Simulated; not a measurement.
The calculation used an electronic-structure code, DFT PBE, scalar-relativistic, plane waves, PAW. Settings: cutoff 420 eV, Γ-centred meshes spaced at most about 0.3 Å⁻¹, and about 0.25 Å⁻¹ or finer for metals (2π included), Gaussian smearing. No spin polarisation.

All energies are static (0 K, no zero-point motion).

Compare these two cells of SiP₅, each relaxed at this level.

A.

```
CELL_PARAMETERS angstrom
5.22997 -5.08640 0.00000
5.22997 5.08640 0.00000
-0.55283 0.00000 4.62057
ATOMIC_POSITIONS crystal
Si 0.09067 0.09067 0.88809
Si 0.90933 0.90933 0.11191
P 0.43868 0.76504 0.93802
P 0.23496 0.56132 0.06198
P 0.28267 0.92357 0.59929
P 0.07643 0.71733 0.40071
P 0.60131 0.60131 0.62040
P 0.39869 0.39869 0.37960
P 0.56132 0.23496 0.06198
P 0.76504 0.43868 0.93802
P 0.71733 0.07643 0.40071
P 0.92357 0.28267 0.59929
```

B.

```
CELL_PARAMETERS angstrom
2.98746 -5.19634 0.00000
2.98746 5.19634 0.00000
-1.99345 0.00000 3.19715
ATOMIC_POSITIONS crystal
Si 0.01213 0.01213 0.04161
P 0.33005 0.66374 0.98813
P 0.21499 0.88964 0.64563
P 0.66374 0.33005 0.98813
P 0.88964 0.21499 0.64563
P 0.53946 0.53946 0.64088
```

Question: Which form is favoured at zero pressure, and by what margin per atom?

Answer: B is lower, by 93 meV/atom. A has space group C2/m (No. 12), 20.5 Å³/atom and a gap of 0.13 eV on its mesh; B has space group Cm (No. 8), 16.5 Å³/atom and no gap. Counting P atoms around Si (those within 1.25 times the shortest such distance or 1.15 times the sum of covalent radii, 1.27 where that leaves under three; a plus sign parts nearer from farther groups), A has Si 2 and B has Si 3+3. A holds Si–Si pairs (shortest 2.27 Å) and P–P chains (shortest 2.22 Å); B holds P–P nets (shortest 2.26 Å). In A, Si has 1 Si at 2.27 Å and 2 P at 2.28 Å; P on a site of symmetry 1 has 3 P at 2.22–2.27 Å; around P on a second site of symmetry 1 lie 2 P at 2.24–2.25 Å and 1 Si at 2.28 Å; 1 more site not described. In B, Si has 3 P at 2.35–2.40 Å and 3 P at 2.74 Å; around P on a site of symmetry 1 lie 3 P at 2.26–2.32 Å and 3 P at 2.91–2.92 Å; around P on a second site of symmetry 1 lie 2 P at 2.26–2.32 Å, 1 Si at 2.35 Å and 1 Si at 2.74 Å; 1 more site not described. Both come from invented guesses. The lowest form computed isn't among them: it has space group P-3m1 (No. 164), 21.6 Å³/atom and lies 43 meV/atom below the best shown.

Weakly bound directions are ill-defined at this level, which has no dispersion term (C2/m), and this can change margins and order among such cells. Kohn–Sham gaps at this level usually fall short of measured ones. In Cm an odd number of electrons in the primitive cell allows no gap without spin; a larger cell or a magnetic state could open one. Cells relaxed within their symmetry can be saddle points. Some types were kept out of the candidates beforehand, so the set may lack a known form.
